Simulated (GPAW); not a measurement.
Runs of GPAW 26.7.0 on AgAu. It takes space group P4/mmm (No. 123, tetragonal). Conventional cell: a = 3.057 Å, b = 3.057 Å, c = 4.295 Å, α = 90.00°, β = 90.00°, γ = 90.00°. Ag (site symmetry 4/mmm) has 8 Au at 3.05 Å and 4 Ag at 3.06 Å as nearest neighbours. Au (site symmetry 4/mmm) is surrounded by 8 Ag at 3.05 Å and 4 Au at 3.06 Å. The cell was built by a generator and needn't be a form met in nature.

| task | level | potentials or basis | cell | k mesh | cutoff (eV) | maxiter | convergence | data set | eta | response ecut | gap on the mesh (eV) | pressure (GPa) |
| --- | --- | --- | --- | --- | --- | --- | --- | --- | --- | --- | --- | --- |
| single point | PBE | GPAW PAW data sets (gpaw-data 1.2.1), pw | P4/mmm, 20.08 Å³/atom | 7 × 7 × 5 | 450 | 120 | default | - | - | - | none | (a) |
| single point | LDA | the program's PAW data sets (release 1.2.1) made for this functional, pw | P4/mmm, 20.08 Å³/atom | 9 × 9 × 6 | 600 | 150 | - | - | - | - | none | -18.4 |
| single point | LDA | the program's PAW data sets (release 1.2.1) made for this functional, other valence, pw | P4/mmm, 20.08 Å³/atom | 9 × 9 × 6 | 600 | 150 | - | Ag 11 | - | - | none | -17.9 |
| optical spectrum | PBE | GPAW PAW data sets (gpaw-data 1.2.1), pw | P4/mmm, 18.87 Å³/atom | 7 × 7 × 5 | 450 | 150 | - | - | 0.1 eV | 50 eV | none | - |
| single point | LDA | PAW data sets generated in the run's folder for this functional, pw | P4/mmm, 20.08 Å³/atom | 9 × 9 × 6 | 600 | 150 | - | - | - | - | none | -18.4 |

Alike in all rows: no spin polarisation; smearing fermi-dirac 0.05 eV.

Fill in the values left out.

(a) -9.7.

Caveats: with these Cu and Au data sets, volumes or pressures lay over 1.5 % or 2 GPa off other programs in two to four cells of ten (some runs); the cutoff is short for stress and forces, so pressures can be off by a GPa or more (some runs); the intraband term hangs on this k mesh (some runs); the long-wavelength limit can be off by several per cent where d states take part (some runs); independent-particle spectra lack excitons (some runs).

A k mesh can miss the band edges, and the runs leave out spin-orbit coupling on Ag, Au.

A gap of «none» marks a metal or a gap under the smearing width.

The runs don't all hold the same shells in valence.

Timing: 5 timed runs behind this (inputs of 2 atoms) took 13 s to 2 min of wall time each (median 29 s), on one thread of various AMD EPYC, Arm Neoverse and Intel Xeon processors. For example: PBE single point, 13 s; LDA single point (3 runs), 24 to 31 s each. This isn't a like-for-like benchmark. The hosts were shared, so the times are rough.
